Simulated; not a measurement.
**Pt, bcc: geometry optimisation**

Method: DFT, LDA (PW92), plane waves (420 eV) with PAW, scalar-relativistic. The PAW files were generated under PBE, with cores re-solved for the functional.

k-point mesh 14×14×14, Fermi-Dirac smearing 0.1 eV, no spin polarisation. Cell and atoms relax.

Starting structure:

```yaml
crystal:
  lattice:
    - [-1.5568832667, 1.5568832667, 1.5568832667]
    - [1.5568832667, -1.5568832667, 1.5568832667]
    - [1.5568832667, 1.5568832667, -1.5568832667]
  atoms:
    - { symbol: Pt, position: [0.0, 0.0, 0.0] }
hamiltonian:
  xc: lda
  pseudopotentials:
    kind: paw
    paw:
      Pt: "pseudopotentials/Pt.paw"
basis:
  ecutwfc: 420
  fft_grid_basis: typed
kpoints:
  mp_grid: { grid: [14, 14, 14], shift: [0, 0, 0] }
magnetization:
  spin_polarized: false
scf:
  occupations: { method: fermi_dirac, width: 0.1 }
relax:
  max_steps: 60
  f_tol: 0.01
  cell: {}
output:
  write_density: true
  write_potential: true
  elf: true
  volumetric_format: npy
```

Question: The pressure at the start is -3.0 GPa. By how much does the volume change?

Answer: From 15.09 to 14.94 Å³ per atom, -1.0 %. The final cell has a = 3.103 Å.

Question: How much energy does the relaxation gain?

Answer: 1.5 meV per atom.

Timing: the run behind this took 2.3 s of wall time on 2 threads of Arm Neoverse V2. The host was shared, so the time is rough. The program was a development build.
